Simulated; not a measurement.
# linear Mo chain, moments started antiparallel: period, moment and channels by functional

How many channels does the linear Mo chain, moments started antiparallel carry, and how sure is the answer?

Main program and level: unnamed code; DFT PBE, plane waves, PAW; relaxation of a chain's period, in the first sound run; inputs show where later runs differ.

**1. The starting structure**

The cell holds 2 atoms: 2 Mo. Its edges and angles: a = 7.500 Å, b = 7.500 Å, c = 5.852 Å, α = 90.0°, β = 90.0°, γ = 90.0°. Vacuum lies along a and b. The structure's axis is c.

**2. Relaxation of atoms and period, level PBE, cutoff 420 eV**

Band widths follow the bond lengths, so the chain is relaxed first. The atoms and the third cell vector are free; the box across stays fixed as vacuum. Moments are seeded so that a magnetic state can form if it lies lower. A Fermi-Dirac smearing is set since the result may be a metal. The pressure printed is a third of the stress's trace over the whole box, vacuum included; only the stress along the axis is relaxed.

input.yaml reads:

```yaml
crystal:
  lattice:
    - [7.5, 0.0, 0.0]
    - [0.0, 7.5, 0.0]
    - [0.0, 0.0, 5.852]
  atoms:
    - { symbol: Mo, position: [0.5, 0.5, 0.0], spin: 3.0 }
    - { symbol: Mo, position: [0.5, 0.5, 0.5], spin: -3.0 }
magnetization:
  spin_polarized: true
kpoints:
  mp_grid: { grid: [1, 1, 14] }
scf:
  occupations: { method: fermi_dirac, width: 0.05 }
hamiltonian:
  xc: pbe
relax:
  cell: { fix: [a, b, alpha, beta, gamma] }
  max_steps: 60
```

The run is started by

```
dft run input.yaml --threads 4 --pin off --max-ram 8192MiB --backend cpu --events-out ev --progress --plain --runs-dir out
```

Numbers of over 12 decimals in the logs are rounded to 6 here.

What it wrote:

```text
Engine: dft, aarch64-unknown-linux-gnu
Pseudopotentials: kind: paw
Pseudopotential: Mo, paw, valence charge 14, recommended cutoff 420 eV (normal), Mo.paw
Functional definition: PBE
  parameter kappa = 0.804
  parameter beta = 0.066725
  exchange = pbe_x(kappa = kappa, mu = beta*pi^2/3)
  correlation = pbe_c(beta = beta)
Crystal: 2 atoms, lattice volume = 329.175 Å³
Basis set: ecut = 420 eV, 6427 PW (Γ), exchange–correlation on 108×108×80 points (8 copies of the dense FFT grid, shifted against one another)
Bands: 21, of which v1, the nominal top of the filled ones, is band 14 counted from 1 (13 counted from 0)
Symmetry: 16 space group operations
Space group: P4/mmm (ITA 123), of the structure as read, at distance tolerance 6.9e-5 Å
Magnetic group: BNS 123.348 (UNI 1008), of the structure as read, at distance tolerance 6.9e-5 Å
k-points: 8 of 14
Non-local potential: Mo, projectors of the file, l = 0: 3, l = 1: 2, l = 2: 2, l = 3: 1
PAW form: soft (Blöchl's): semilocal exchange-correlation on the pseudo side does not see the compensation charge
PAW one-centre angular grid: Mo, 590 points (default); XC on 64 Gauss nodes
Initial density: superposition of atomic densities (neutral atoms: chi_scale 0, normalization atom)
Starting moments: Σ|m| = 6 μB on 2 of 2 sites
Starting magnetic order: antiferromagnet; a translation exchanges its spin sublattices: spin-degenerate at every k-point
Initial wavefunctions: pseudopotential atomic-orbital guess
Functional: x = pbe(κ = 0.804, μ = 0.219515), c = pbe(β = 0.066725)
iter 1 solved again at ethr=2.22e-3 eV; its pass at ethr=3.10e-3 eV (dr2=6.20e-1 eV) is discarded
SCF iter   1: F=—  HF=-9901.079805 eV  |F-HF|=—  |Δ(HF+E_count)|=         —  Δρ=1.09e-2 (↑1.09e-2 ↓1.09e-2)  dr2=6.28e-1  dr2_m=2.49e-1  M=0.000 μB ∫|m|=7.247 μB  β_m=0.30  ethr=2.22e-3  ⟨swp⟩=1.0  Hψ=957  notcnv=0
Mixer restart at iter 1: flushing history
preconditioner: auto → Resta (q_TF=auto, 1.809 Å⁻¹)  ε∞=10.3  [insulator: Δε(μ)=0.176 eV  Ē_g=2.322 eV  σ=0.050 eV  W_gap=0.68  n_scr=30 (ndim 8)  ℏωp=7.1 eV  f_vac=0.606  D(μ)=4.93/eV (n_scr^D=26)  ε∞_Penn≈10.3  vacuum switching on, ρ_ref=3.9e-4 e/Å³]
spin=Collinear: Resta preconditioning applied to the charge; magnetization (m = ρ↑ − ρ↓) channel mixes plain (no charge-response kernel on spin).
SCF iter   2: F=—  HF=-9901.232124 eV  |F-HF|=—  |Δ(HF+E_count)|=   1.52e-1  Δρ=8.99e-3 (↑8.99e-3 ↓8.99e-3)  dr2=2.26e-1  dr2_m=2.06e-1  M=0.000 μB ∫|m|=7.603 μB  β_m=0.65  ethr=2.22e-3  ⟨swp⟩=2.0  Hψ=214  notcnv=0
SCF iter   3: F=—  HF=-9902.145813 eV  |F-HF|=—  |Δ(HF+E_count)|=         —  Δρ=7.31e-3 (↑7.31e-3 ↓7.31e-3)  dr2=4.73e-2  dr2_m=1.57e-1  M=0.000 μB ∫|m|=8.967 μB  β_m=0.65  ethr=8.08e-4  ⟨swp⟩=2.1  Hψ=322  notcnv=0  defer=7
Mixer restart at iter 3: flushing history
SCF iter   4: F=—  HF=-9902.126686 eV  |F-HF|=—  |Δ(HF+E_count)|=   1.91e-2  Δρ=2.73e-3 (↑2.73e-3 ↓2.73e-3)  dr2=1.15e-2  dr2_m=2.17e-2  M=0.000 μB ∫|m|=9.044 μB  β_m=0.82  ethr=1.69e-4  ⟨swp⟩=2.6  Hψ=277  notcnv=0  defer=8
SCF iter   5: F=—  HF=-9902.123123 eV  |F-HF|=—  |Δ(HF+E_count)|=   3.56e-3  Δρ=3.04e-4 (↑3.04e-4 ↓3.04e-4)  dr2=2.81e-3  dr2_m=1.88e-4  M=0.000 μB ∫|m|=9.115 μB  β_m=0.91  ethr=4.09e-5  ⟨swp⟩=3.0  Hψ=307  notcnv=0  defer=8
SCF iter   6: F=—  HF=-9902.122713 eV  |F-HF|=—  |Δ(HF+E_count)|=   4.10e-4  Δρ=1.91e-4 (↑1.91e-4 ↓1.91e-4)  dr2=6.69e-4  dr2_m=5.86e-5  M=0.000 μB ∫|m|=9.120 μB  β_m=0.96  ethr=1.00e-5  ⟨swp⟩=2.0  Hψ=220  notcnv=0  defer=8
SCF iter   7: F=—  HF=-9902.122915 eV  |F-HF|=—  |Δ(HF+E_count)|=   2.02e-4  Δρ=5.52e-5 (↑5.52e-5 ↓5.52e-5)  dr2=9.21e-5  dr2_m=3.62e-6  M=0.000 μB ∫|m|=9.120 μB  β_m=0.98  ethr=2.39e-6  ⟨swp⟩=2.2  Hψ=253  notcnv=0  defer=8
SCF iter   8: F=—  HF=-9902.122965 eV  |F-HF|=—  |Δ(HF+E_count)|=   4.99e-5  Δρ=1.26e-5 (↑1.26e-5 ↓1.26e-5)  dr2=2.97e-6  dr2_m=1.26e-7  M=0.000 μB ∫|m|=9.117 μB  β_m=0.99  ethr=3.29e-7  ⟨swp⟩=2.0  Hψ=220  notcnv=0  defer=8
SCF iter   9: F=—  HF=-9902.122990 eV  |F-HF|=—  |Δ(HF+E_count)|=   2.43e-5  Δρ=3.40e-6 (↑3.40e-6 ↓3.40e-6)  dr2=1.79e-7  dr2_m=1.48e-8  M=0.000 μB ∫|m|=9.117 μB  β_m=0.99  ethr=1.06e-8  ⟨swp⟩=3.2  Hψ=256  notcnv=0  defer=8
SCF iter  10: F=-9902.122994 eV  HF=-9902.122994 eV  |F-HF|=4.40e-7  |Δ(HF+E_count)|=   4.06e-6  Δρ=6.53e-7 (↑6.53e-7 ↓6.53e-7)  dr2=9.65e-9  dr2_m=3.42e-10  M=0.000 μB ∫|m|=9.117 μB  ethr=3.57e-10  ⟨swp⟩=2.2  Hψ=539  notcnv=0
SCF 1 converged in 10 iterations: F = -9902.122994 eV  dr2 = 9.65e-9
  greatest PAW one-centre occupation: 0.999 electrons in one spin orbital (limit 2), on the Mo atom at site 1 (counted from 0), in its partial waves of l = 0
relax step   1: F+E_penalty+E_count = -9902.12299405 eV  Δ(F+E_penalty+E_count) = +0.000e0 eV  max|allowed force component| = 0.000e0 eV/Å  Δτ_max = 0.0000 Å  P = -1.386 GPa  Ω = 329.175 Å³  fix = [a, b, alpha, beta, gamma]  reactions: a -0.233, b -0.233 GPa  (10 SCF iters, dr2 threshold 1.00e-7 eV, accepted)
Crystal: 2 atoms, lattice volume = 313.128 Å³
Basis set: ecut = 420 eV, 6179 PW (Γ), exchange–correlation on 108×108×80 points (8 copies of the dense FFT grid, shifted against one another)
Initial density: handed on by an earlier stage of this run
Starting moments: Σ|m| = 6 μB on 2 of 2 sites; this step starts from the density that it was given
Initial wavefunctions: those handed on with the density
iter 1 solved again at ethr=4.26e-5 eV; its pass at ethr=3.10e-3 eV (dr2=1.19e-2 eV) is discarded
SCF iter   1: F=—  HF=-9902.522202 eV  |F-HF|=—  |Δ(HF+E_count)|=         —  Δρ=3.62e-3 (↑3.62e-3 ↓3.62e-3)  dr2=1.32e-2  dr2_m=3.49e-2  M=0.000 μB ∫|m|=8.547 μB  β_m=0.30  ethr=4.26e-5  ⟨swp⟩=1.8  Hψ=1038  notcnv=0
preconditioner: auto → Resta (q_TF=auto, 1.824 Å⁻¹)  ε∞=5.9  [insulator: Δε(μ)=0.777 eV  Ē_g=3.272 eV  σ=0.050 eV  W_gap=1.00  n_scr=30 (ndim 8)  ℏωp=7.3 eV  f_vac=0.627  D(μ)=0.01/eV (n_scr^D=0)  ε∞_Penn≈5.9  vacuum switching on, ρ_ref=7.8e-4 e/Å³]
spin=Collinear: Resta preconditioning applied to the charge; magnetization (m = ρ↑ − ρ↓) channel mixes plain (no charge-response kernel on spin).
SCF iter   2: F=—  HF=-9902.511694 eV  |F-HF|=—  |Δ(HF+E_count)|=   1.05e-2  Δρ=2.48e-3 (↑2.48e-3 ↓2.48e-3)  dr2=6.44e-3  dr2_m=1.63e-2  M=0.000 μB ∫|m|=8.553 μB  β_m=0.62  ethr=4.26e-5  ⟨swp⟩=1.1  Hψ=177  notcnv=0
SCF iter   3: F=—  HF=-9902.504180 eV  |F-HF|=—  |Δ(HF+E_count)|=   7.51e-3  Δρ=1.47e-4 (↑1.47e-4 ↓1.47e-4)  dr2=1.93e-4  dr2_m=3.62e-5  M=0.000 μB ∫|m|=8.564 μB  β_m=0.73  ethr=2.30e-5  ⟨swp⟩=2.0  Hψ=308  notcnv=0
[...]
SCF 3 converged in 7 iterations: F = -9902.884184 eV  dr2 = 1.02e-8
relax step   3: F+E_penalty+E_count = -9902.88418441 eV  Δ(F+E_penalty+E_count) = -3.800e-1 eV  max|allowed force component| = 0.000e0 eV/Å  Δτ_max = 0.0000 Å  P = -1.376 GPa  Ω = 297.080 Å³  energy of the carried Pulay correction = +9.041e-4 eV  fix = [a, b, alpha, beta, gamma]  reactions: a -0.262, b -0.262 GPa  (7 SCF iters, dr2 threshold 2.00e-7 eV, accepted)
[...]
relax step   4: F+E_penalty+E_count = -9903.19360922 eV  Δ(F+E_penalty+E_count) = -3.094e-1 eV  max|allowed force component| = 0.000e0 eV/Å  Δτ_max = 0.0000 Å  P = -0.965 GPa  Ω = 281.033 Å³  energy of the carried Pulay correction = +1.393e-3 eV  fix = [a, b, alpha, beta, gamma]  reactions: a -0.280, b -0.280 GPa  (7 SCF iters, dr2 threshold 2.00e-7 eV, accepted)
[...]
relax step   5: F+E_penalty+E_count = -9903.33773531 eV  Δ(F+E_penalty+E_count) = -1.441e-1 eV  max|allowed force component| = 0.000e0 eV/Å  Δτ_max = 0.0000 Å  P = -0.387 GPa  Ω = 264.986 Å³  energy of the carried Pulay correction = +1.910e-3 eV  fix = [a, b, alpha, beta, gamma]  reactions: a -0.287, b -0.287 GPa  (8 SCF iters, dr2 threshold 2.00e-7 eV, accepted)
[...]
relax step   6: F+E_penalty+E_count = -9903.33718452 eV  Δ(F+E_penalty+E_count) = +5.508e-4 eV  max|allowed force component| = 0.000e0 eV/Å  Δτ_max = 0.0000 Å  P = -0.075 GPa  Ω = 259.697 Å³  energy of the carried Pulay correction = +2.086e-3 eV  fix = [a, b, alpha, beta, gamma]  (6 SCF iters, dr2 threshold 2.00e-7 eV, rejected (line search))
[...]
relax step   7: F+E_penalty+E_count = -9903.34179002 eV  Δ(F+E_penalty+E_count) = -4.055e-3 eV  max|allowed force component| = 0.000e0 eV/Å  Δτ_max = 0.0000 Å  P = -0.162 GPa  Ω = 262.341 Å³  energy of the carried Pulay correction = +1.997e-3 eV  fix = [a, b, alpha, beta, gamma]  reactions: a -0.290, b -0.290 GPa  (10 SCF iters, accepted)
[...]
relax step   8: F+E_penalty+E_count = -9903.34189407 eV  Δ(F+E_penalty+E_count) = -1.041e-4 eV  max|allowed force component| = 0.000e0 eV/Å  Δτ_max = 0.0000 Å  P = -0.191 GPa  Ω = 262.705 Å³  energy of the carried Pulay correction = +1.985e-3 eV  fix = [a, b, alpha, beta, gamma]  reactions: a -0.290, b -0.290 GPa  (6 SCF iters, dr2 threshold 2.18e-8 eV, accepted)
Basis set: ecut = 420 eV, 5135 PW (Γ), exchange–correlation on 108×108×64 points (8 copies of the dense FFT grid, shifted against one another)
Initial wavefunctions: pseudopotential atomic-orbital guess (no wavefunctions were taken with the density)
iter 1 solved again at ethr=2.69e-7 eV; its pass at ethr=3.10e-3 eV (dr2=7.52e-5 eV) is discarded
SCF iter   1: F=—  HF=-9903.340756 eV  |F-HF|=—  |Δ(HF+E_count)|=         —  Δρ=6.95e-5 (↑6.95e-5 ↓6.95e-5)  dr2=5.68e-6  dr2_m=1.18e-6  M=0.000 μB ∫|m|=5.748 μB  β_m=0.65  ethr=2.69e-7  ⟨swp⟩=3.9  Hψ=1289  notcnv=0
preconditioner: auto → Resta (q_TF=auto, 1.879 Å⁻¹)  ε∞=5.2  [insulator: Δε(μ)=0.261 eV  Ē_g=3.892 eV  σ=0.050 eV  W_gap=0.51  n_scr=38 (ndim 8)  ℏωp=7.9 eV  f_vac=0.630  D(μ)=1.62/eV (n_scr^D=4)  ε∞_Penn≈5.2  vacuum switching on, ρ_ref=1.1e-3 e/Å³]
spin=Collinear: Resta preconditioning applied to the charge; magnetization (m = ρ↑ − ρ↓) channel mixes plain (no charge-response kernel on spin).
SCF iter   2: F=—  HF=-9903.340598 eV  |F-HF|=—  |Δ(HF+E_count)|=   1.59e-4  Δρ=2.53e-5 (↑2.53e-5 ↓2.53e-5)  dr2=7.19e-7  dr2_m=1.75e-7  M=0.000 μB ∫|m|=5.747 μB  β_m=0.63  ethr=2.03e-8  ⟨swp⟩=2.5  Hψ=281  notcnv=0
SCF iter   3: F=—  HF=-9903.340599 eV  |F-HF|=—  |Δ(HF+E_count)|=   1.16e-6  Δρ=2.56e-6 (↑2.56e-6 ↓2.56e-6)  dr2=7.15e-9  dr2_m=2.55e-9  M=0.000 μB ∫|m|=5.747 μB  β_m=0.66  ethr=2.57e-9  ⟨swp⟩=2.8  Hψ=283  notcnv=0
SCF iter   4: F=—  HF=-9903.340599 eV  |F-HF|=—  |Δ(HF+E_count)|=   3.83e-8  Δρ=5.71e-7 (↑5.71e-7 ↓5.71e-7)  dr2=1.07e-9  dr2_m=1.86e-10  M=0.000 μB ∫|m|=5.747 μB  β_m=0.83  ethr=2.55e-11  ⟨swp⟩=2.0  Hψ=259  notcnv=0
SCF iter   5: F=—  HF=-9903.340599 eV  |F-HF|=—  |Δ(HF+E_count)|=   4.81e-8  Δρ=8.54e-8 (↑8.54e-8 ↓8.54e-8)  dr2=4.63e-11  dr2_m=9.35e-12  M=0.000 μB ∫|m|=5.747 μB  β_m=0.92  ethr=3.82e-12  ⟨swp⟩=2.2  Hψ=268  notcnv=0
SCF iter   6: F=—  HF=-9903.340599 eV  |F-HF|=—  |Δ(HF+E_count)|=  7.28e-12  Δρ=1.94e-8 (↑1.94e-8 ↓1.94e-8)  dr2=2.15e-12  dr2_m=5.00e-13  M=0.000 μB ∫|m|=5.747 μB  β_m=0.96  ethr=1.00e-12  ⟨swp⟩=2.1  Hψ=185  notcnv=0
SCF iter   7: F=-9903.340599 eV  HF=-9903.340599 eV  |F-HF|=0.00e0  |Δ(HF+E_count)|=  3.64e-12  Δρ=5.36e-9 (↑5.36e-9 ↓5.36e-9)  dr2=3.86e-13  dr2_m=2.21e-14  M=0.000 μB ∫|m|=5.747 μB  ethr=1.00e-12  ⟨swp⟩=4.0  Hψ=623  notcnv=0
SCF 9 converged in 7 iterations: F = -9903.340599 eV  dr2 = 3.86e-13
relax step   9: F+E_penalty+E_count = -9903.34059905 eV  Δ(F+E_penalty+E_count) = +1.295e-3 eV  max|allowed force component| = 0.000e0 eV/Å  Δτ_max = 0.0000 Å  P = -0.193 GPa  Ω = 262.705 Å³  fix = [a, b, alpha, beta, gamma]  reactions: a -0.291, b -0.291 GPa  stress off target by 2.95e-3 GPa on what of the cell is left free  SCF on the basis re-selected at this cell (its energy is not comparable with the rows above)  (7 SCF iters)
basis re-selected at this cell: Δ(F+E_penalty+E_count) = +1.295e-3 eV, ΔP = -0.002 GPa vs the last step (what re-selecting the basis moved, of the pressure what is left beyond the Pulay correction that the steps carried, after the strain that the cell walked since its last selection, with what the two solves' SCF thresholds leave and, on support functions, any second-order correction that the steps lacked; it is no measure of the basis error at this ecutwfc). The dense FFT grid was sized anew with the basis: this SCF ran on 54×54×32 points, the steps before it on 54×54×40, so part of this shift can come from that change (see relax.cell in the input reference). [rest of the remark cut]
SCF converged after 7 iterations
Magnetization: 0.0000 μB (14.0000 up, 14.0000 down)
Absolute magnetization: 5.7473 μB (∫|ρ↑−ρ↓|, with the PAW one-centre terms)
Spin contamination: 2.2382 ħ² per cell (⟨S²⟩ above its minimum at these occupations)
Per-site moments (μB) at R_I (Å): [(1.746978, 0.963253), (-1.746978, 0.963253)]
Free energy (F): -9903.340599 eV
Harris-Foulkes:  -9903.340599 eV  (|F-HF|=0.00e0)
Internal energy: -9903.328175 eV  (E = F + TS)
E sigma→0 (E₀):  -9903.334387 eV
Entropy (-TS):   -0.012424 eV (-6.212 meV/atom)
Fermi energy:    -1.378192 eV
--- Per-component energies (eV) ---
  E_band       = -711.335902
  E_kinetic    = 882.690312
  E_local      = -6229.299358  (includes V_loc(G=0)·N_el)
  E_nonlocal   = 298.459682
  E_hartree    = 2539.864774
  E_xc         = -360.258122
  E_vxc        = -448.623048  (∫ρ·V_xc dr)
  E_paw        = -6407.168064  (= ΣΔE_a)
  E_vpaw       = -294.293183  (= ΣTr[D̂ρ^β])
  E_aug_tail   = 0.000090  (compensation charges beyond the density's cutoff)
  E_ewald      = -627.617490
  E_smearing   = -0.012424  (= −TS)
  E_closure    = -0.000000  (closes the sum)
  Σ components = -9903.340599   (vs F -9903.340599, Δ=0.00e0)
--- Forces (eV/Å), atoms counted from 1 ---
  atom   1  Mo     0.00000000    -0.00000000     0.00000000
  atom   2  Mo     0.00000000    -0.00000000     0.00000000
  max |Σ_I F_I| component: 7.57e-29 eV/Å
--- Stress (GPa, compression-positive) ---
       -0.290923       0.000000       0.000000
        0.000000      -0.290923       0.000000
        0.000000       0.000000       0.002950
  P = ⅓ Tr σ = -0.1930 GPa (-1.930 kbar)
--- Relaxed structure (8 steps of the walk, 7 accepted, 1 SCFs on fresh bases) ---
  F+E_penalty+E_count = -9903.34059905 eV   max|allowed force component| = 0.000e0 eV/Å   (the final SCF, on the basis selected at the relaxed cell)
  cell:  # Å, volume = 262.7053 Å³
    - [7.5, 0.0, 0.0]
    - [0.0, 7.5, 0.0]
    - [0.0, 0.0, 4.670317]
  atoms:
    - { symbol: Mo, position: [0.5, 0.5, 0.0] }
    - { symbol: Mo, position: [0.5, 0.5, 0.5] }
```

It took 9.1 s on 4 threads of Arm Neoverse V2, shared host; peak memory 0.59 GiB; 33 s of CPU time.

Relaxation path:

| step | energy less that of the first step (eV) | largest force component (eV/Å) | pressure (GPa) | volume (Å³) |
| --- | --- | --- | --- | --- |
| 1 | 0.0000 | 0.0000 | -1.39 | 329.17 |
| 2 | -0.3812 | 0.0000 | -1.45 | 313.13 |
| 3 | -0.7612 | 0.0000 | -1.38 | 297.08 |
| 4 | -1.0706 | 0.0000 | -0.96 | 281.03 |
| 5 | -1.2147 | 0.0000 | -0.39 | 264.99 |
| 6 | -1.2142 | 0.0000 | -0.07 | 259.70 |
| 7 | -1.2188 | 0.0000 | -0.16 | 262.34 |
| 8 | -1.2189 | 0.0000 | -0.19 | 262.71 |
| 9* | -1.2176 | 0.0000 | -0.19 | 262.71 |

Relaxation steps marked * repeat the geometry before them on a plane-wave basis chosen anew for their cell, so energy and pressure can jump there. Relaxation step 6 was tried and not accepted.

Forces are held to the 16 operations that the run works with; a distortion that breaks them can't arise in this run.

```csv
cell as run,before,after,change
c (Å),5.852,4.670,-20.2 %
```

Final coordinates:

```cif
data_structure
_symmetry_space_group_name_H-M 'P 1'
_symmetry_Int_Tables_number 1
_cell_length_a 7.5000
_cell_length_b 7.5000
_cell_length_c 4.6703
_cell_angle_alpha 90.000
_cell_angle_beta 90.000
_cell_angle_gamma 90.000
_cell_volume 262.71
loop_
_atom_site_label
_atom_site_type_symbol
_atom_site_fract_x
_atom_site_fract_y
_atom_site_fract_z
_atom_site_occupancy
Mo1 Mo 0.50000 0.50000 0.00000 1
Mo2 Mo 0.50000 0.50000 0.50000 1
```

Numbers from this step:

```yaml
energy_at_zero_smearing: -9903.3344 eV
absolute_moment: 5.747 μB
cell_length_along_the_wire: 4.670 Å
```

Site moment by atom:

```
atom  site moment (μB)
 Mo1              1.75
 Mo2             -1.75
```

The cell's length comes to 4.670 Å with an absolute moment of 5.75 μB a cell. That is -20 % against the start, more than a small adjustment.

(Part 1 of 4 ends here.)

[Logs are printed without paths, hosts, clocks, repeated set-up lines and the standing remarks that a program may print on its own settings, such as how far it seeks lower states.]

[Hosts, paths, dates, database ids (printed as entryN), source tags and the programs' standing remarks are cut or masked in the printed files.]
